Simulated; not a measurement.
**Polymorphs of ZrTi₃Ge₈**

Level of theory: DFT PBE, scalar-relativistic, plane waves, PAW. Settings: cutoff 420 eV, Γ-centred meshes spaced at most about 0.3 Å⁻¹, and about 0.25 Å⁻¹ or finer for metals (2π included), Gaussian smearing. No spin polarisation.

The zero of energy is the elements' standard structures at the same level; no fitted shifts are applied.

These are static total energies at zero pressure. The comparison covers the computed candidates alone. For metals, differences of a few meV/atom aren't resolved.

Invented guesses were relaxed alike, and ends that match in structure were merged. ΔE counts from the first row. Coordination counts Ge atoms around Ti and Zr (those within 1.25 times the shortest such distance or 1.15 times the sum of covalent radii, 1.27 where that leaves under three; a plus sign parts nearer from farther groups; a slash parts the counts of unlike sites). The ends were matched against large subsets of the Crystallography Open Database and the Materials Project, so a missing match doesn't prove that a structure is unreported.

```
#                      reached from  type and space group  atoms  Å³/atom      coordination  ΔE (meV/atom)  gap on mesh (eV)  in databases
1  Ti/Zr ordered on a cell of ZrGe2         Amm2 (No. 38)     12     16.9  Zr 10, Ti 10/8+2              0              0.00      no match
2  Ti/Zr ordered on a cell of TiGe2         C222 (No. 21)     12     16.7  Zr 10, Ti 10/4+6              9              0.00      no match
3  Ti/Zr ordered on a cell of TiGe2         C222 (No. 21)     12     16.8  Zr 10, Ti 10/4+6             11              0.00      no match
4  Ti/Zr ordered on a cell of TiGe2         C222 (No. 21)     12     16.7     Zr 4+6, Ti 10             14              0.00      no match
```

The lowest: Space group Amm2 (No. 38), orthorhombic, a = 7.475 Å, b = 3.735 Å, c = 14.560 Å. Zr is surrounded by 8 Ge at 2.77–2.88 Å, 2 Ge at 3.07 Å, 4 Ti at 3.57–3.74 Å and 2 Zr at 3.74 Å; Ti on a site of symmetry m is surrounded by 8 Ge at 2.69–2.82 Å, 2 Ge at 3.03 Å and 1 Zr at 3.57 Å; around Ti on a site of symmetry mm2 lie 8 Ge at 2.69–2.81 Å and 2 Ge at 3.15 Å; Ge on a site of symmetry m is surrounded by 4 Ge at 2.63–2.65 Å, 3 Ti at 2.79–2.81 Å, 1 Zr at 2.87 Å and 4 Ge at 3.21–3.38 Å; Ge on a site of symmetry mm2 has 4 Ge at 2.63 Å and 4 Ti at 2.79–2.82 Å; 4 more sites not described. Its energy over the elements is −0.46 eV/atom. Whether it is stable depends on the other phases of the system, which aren't compared here. An observed structure of this formula, if there is one, may be missing.

```
Zr Ti Ge
1.0
     7.47461    0.00000    0.00000
     0.00000    1.86768    7.27998
     0.00000   -1.86768    7.27998
Zr Ti Ge
1 3 8
Direct
  0.50000 0.10408 0.10408
  0.75109 0.89536 0.89536
  0.24890 0.89536 0.89536
  0.00000 0.10734 0.10734
  0.75231 0.25292 0.25292
  0.24769 0.25292 0.25292
  0.00000 0.74986 0.74986
  0.50000 0.75452 0.75452
  0.75952 0.55915 0.55915
  0.24049 0.55915 0.55915
  0.00000 0.43303 0.43303
  0.50000 0.43632 0.43632
```

The second: Space group C222 (No. 21), orthorhombic, a = 8.768 Å, b = 8.930 Å, c = 5.133 Å. Zr has 4 Ge at 2.73 Å, 6 Ge at 2.94–2.98 Å and 4 Ti at 3.38 Å; Ti on a site of symmetry 222 is surrounded by 4 Ge at 2.62 Å, 6 Ge at 2.87–2.94 Å and 4 Ti at 3.38 Å; around Ti on a site of symmetry 2 lie 4 Ge at 2.67–2.68 Å, 6 Ge at 2.92–2.98 Å, 2 Zr at 3.38 Å and 2 Ti at 3.38 Å; around Ge on a site of symmetry 2 lie 2 Ge at 2.65 Å, 2 Ti at 2.68 Å, 3 Ge at 2.88–2.94 Å, 1 Zr at 2.94 Å, 2 Ti at 2.94 Å and 4 Ge at 3.35–3.44 Å; 2 more sites not described. Counting Ge atoms around Ti and Zr, the first has Zr 10, Ti 10/8+2 and the second has Zr 10, Ti 10/4+6. The first holds Ge–Ge nets (shortest 2.57 Å); in the second the shortest Ge–Ge distance is 2.65 Å, near bonding range too. Shaken at random and relaxed again, row 1 came back. Shaken at random and relaxed again, row 2 came back. Shaken at random and relaxed again, row 3 came back. Shaken at random and relaxed again, row 4 came back. Cells without such a test can be saddle points.

```cif
data_structure
_symmetry_space_group_name_H-M 'C222'
_symmetry_Int_Tables_number 21
_cell_length_a 8.7682
_cell_length_b 8.9302
_cell_length_c 5.1333
_cell_angle_alpha 90.000
_cell_angle_beta 90.000
_cell_angle_gamma 90.000
_cell_volume 401.94
loop_
_atom_site_label
_atom_site_type_symbol
_atom_site_symmetry_multiplicity
_atom_site_Wyckoff_symbol
_atom_site_fract_x
_atom_site_fract_y
_atom_site_fract_z
_atom_site_occupancy
Zr1 Zr 2 b 0.50000 0.00000 0.00000 1
Ti1 Ti 2 d 0.00000 0.00000 0.50000 1
Ti2 Ti 4 k 0.25000 0.25000 0.24928 1
Ge1 Ge 4 e 0.83560 0.00000 0.00000 1
Ge2 Ge 4 f 0.32765 0.00000 0.50000 1
Ge3 Ge 8 l 0.41732 0.74492 0.25594 1
```

Some candidate types were left out of the draw beforehand, so a known form may be missing.
